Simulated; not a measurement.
# MgS: what the functional changes

How much do pressure and electronic structure of MgS hang on the functional? The cell is held and solved under LDA, PBEsol, r²SCAN. Some runs scale the volume too.

Method: DFT, scalar-relativistic, functionals as named in each step.

1 further run of the same task is left out (set aside as unsound or not needed).

### Step 1. Starting point

Symmetry: Fm-3m, No. 225, cubic system. Conventional cell: a = 5.229 Å, b = 5.229 Å, c = 5.229 Å, α = 90.00°, β = 90.00°, γ = 90.00°. Mg (site symmetry m-3m) has 6 S at 2.61 Å as nearest neighbours. S (site symmetry m-3m) has 6 Mg at 2.61 Å as nearest neighbours.

Structure file:

```cif
data_structure
_symmetry_space_group_name_H-M 'P 1'
_symmetry_Int_Tables_number 1
_cell_length_a 3.6974
_cell_length_b 3.6974
_cell_length_c 3.6974
_cell_angle_alpha 60.000
_cell_angle_beta 60.000
_cell_angle_gamma 60.000
_cell_volume 35.74
loop_
_atom_site_label
_atom_site_type_symbol
_atom_site_fract_x
_atom_site_fract_y
_atom_site_fract_z
_atom_site_occupancy
Mg1 Mg 0.00000 0.00000 0.00000 1
S1 S 0.50000 0.50000 0.50000 1
```

Atoms are numbered in the order of the input: Mg1, S2.

### Step 2. LDA, LAPW

Input file input.yaml:

```yaml
crystal:
  lattice:
    - [0.0, 2.6144408669, 2.6144408669]
    - [2.6144408669, 0.0, 2.6144408669]
    - [2.6144408669, 2.6144408669, 0.0]
  atoms:
    - { symbol: Mg, position: [0.0, 0.0, 0.0] }
    - { symbol: S, position: [0.5, 0.5, 0.5] }
kpoints:
  mp_grid: { grid: [14, 14, 14] }
  band_path:
    path:
      - [0.0, 0.0, 0.0]
      - [0.5, 0.0, 0.5]
      - [0.625, 0.25, 0.625]
      - [0.375, 0.375, 0.75]
      - [0.0, 0.0, 0.0]
      - [0.5, 0.5, 0.5]
      - [0.5, 0.25, 0.75]
      - [0.5, 0.0, 0.5]
    npoints: 5
scf:
  occupations: { method: fermi_dirac, width: 0.03 }
hamiltonian:
  xc: lda
  pseudopotentials: { kind: all_electron, lapw: { basis_error: 0.001 } }
output:
  forces: true
  stress: true
  eigenvalues: true
```

The run is started by

```sh
dft run input.yaml --threads 1 --pin off --max-ram 2048MiB --backend cpu --events-out ev --progress --plain --runs-dir out
```

### Step 3. LDA, PAW

Changes to input.yaml since step 2:

```diff
@@ -25,3 +25,3 @@
   xc: lda
-  pseudopotentials: { kind: all_electron, lapw: { basis_error: 0.001 } }
+  pseudopotentials: { kind: paw }
 output:
@@ -30 +30,6 @@
   eigenvalues: true
+  efg: { contact_densities: true }
+  write_density: true
+  write_potential: true
+  elf: true
+  volumetric_format: npy
```

### Step 4. PBEsol, LAPW

Changes to input.yaml since step 3:

```diff
@@ -24,4 +24,4 @@
 hamiltonian:
-  xc: lda
-  pseudopotentials: { kind: paw }
+  xc: pbesol
+  pseudopotentials: { kind: all_electron, lapw: { basis_error: 0.001 } }
 output:
@@ -30,6 +30 @@
   eigenvalues: true
-  efg: { contact_densities: true }
-  write_density: true
-  write_potential: true
-  elf: true
-  volumetric_format: npy
```

### Step 5. PBEsol, PAW

Changes to input.yaml since step 4:

```diff
@@ -25,3 +25,3 @@
   xc: pbesol
-  pseudopotentials: { kind: all_electron, lapw: { basis_error: 0.001 } }
+  pseudopotentials: { kind: paw }
 output:
@@ -30 +30,2 @@
   eigenvalues: true
+  efg: { contact_densities: true }
```

### Step 6. PBEsol, LAPW, volume × 1.04

Input file input.yaml:

```yaml
crystal:
  lattice:
    - [0.0, 2.64884535, 2.64884535]
    - [2.64884535, 0.0, 2.64884535]
    - [2.64884535, 2.64884535, 0.0]
  atoms:
    - { symbol: Mg, position: [0.0, 0.0, 0.0] }
    - { symbol: S, position: [0.5, 0.5, 0.5] }
kpoints:
  mp_grid: { grid: [14, 14, 14] }
scf:
  occupations: { method: fermi_dirac, width: 0.03 }
hamiltonian:
  xc: pbesol
  pseudopotentials: { kind: all_electron, lapw: { basis_error: 0.001 } }
output:
  forces: true
  stress: true
  eigenvalues: true
```

### Step 7. PBEsol, PAW, volume × 1.04

Changes to input.yaml since step 6:

```diff
@@ -14,3 +14,3 @@
   xc: pbesol
-  pseudopotentials: { kind: all_electron, lapw: { basis_error: 0.001 } }
+  pseudopotentials: { kind: paw }
 output:
@@ -19 +19,2 @@
   eigenvalues: true
+  efg: { contact_densities: true }
```

### Step 8. r²SCAN, LAPW

Input file input.yaml:

```yaml
crystal:
  lattice:
    - [0.0, 2.6144408669, 2.6144408669]
    - [2.6144408669, 0.0, 2.6144408669]
    - [2.6144408669, 2.6144408669, 0.0]
  atoms:
    - { symbol: Mg, position: [0.0, 0.0, 0.0] }
    - { symbol: S, position: [0.5, 0.5, 0.5] }
kpoints:
  mp_grid: { grid: [14, 14, 14] }
  band_path:
    path:
      - [0.0, 0.0, 0.0]
      - [0.5, 0.0, 0.5]
      - [0.625, 0.25, 0.625]
      - [0.375, 0.375, 0.75]
      - [0.0, 0.0, 0.0]
      - [0.5, 0.5, 0.5]
      - [0.5, 0.25, 0.75]
      - [0.5, 0.0, 0.5]
    npoints: 5
scf:
  occupations: { method: fermi_dirac, width: 0.03 }
hamiltonian:
  xc: r2scan
  pseudopotentials: { kind: all_electron, lapw: { basis_error: 0.001 } }
output:
  forces: true
  stress: true
  eigenvalues: true
```

### Step 9. r²SCAN, PAW

Changes to input.yaml since step 8:

```diff
@@ -25,3 +25,3 @@
   xc: r2scan
-  pseudopotentials: { kind: all_electron, lapw: { basis_error: 0.001 } }
+  pseudopotentials: { kind: paw }
 output:
@@ -30 +30,6 @@
   eigenvalues: true
+  efg: { contact_densities: true }
+  write_density: true
+  write_potential: true
+  elf: true
+  volumetric_format: npy
```

(Steps that only read results are left out.)

**Question.** What will these runs give? Wanted: pressure, LDA; pressure, PBEsol; pressure, r²SCAN; pressure, PBEsol, LAPW, volume × 1.04; gap, LDA; gap, PBEsol; gap, r²SCAN.

The runs gave:

```
                             quantity      value
                 pressure, LDA (LAPW)  -4.25 GPa
              pressure, PBEsol (LAPW)  -2.02 GPa
              pressure, r²SCAN (LAPW)  -1.18 GPa
pressure, PBEsol, LAPW, volume × 1.04  -4.54 GPa
                             gap, LDA    2.53 eV
                          gap, PBEsol    2.67 eV
                          gap, r²SCAN    3.43 eV
```

What this shows: LAPW pressures run LDA (-4.2 GPa) < PBEsol (-2.0 GPa) < r²SCAN (-1.2 GPa); a lower pressure means a smaller equilibrium volume. Gaps: LDA 2.53, PBEsol 2.67, r²SCAN 3.43 eV. These are Kohn-Sham gaps; semilocal ones mostly lie below the measured gap. Over the pairs set side by side here (LDA, PBEsol, PBEsol, r²SCAN), PAW stays within 0.03 GPa of LAPW.

Time and hardware: 8 timed runs behind this (inputs of 2 atoms) took 2.6 to 8.8 s of wall time each (median 6.7 s), on one thread of Arm Neoverse V2. The hosts were shared, and the program was a development build.
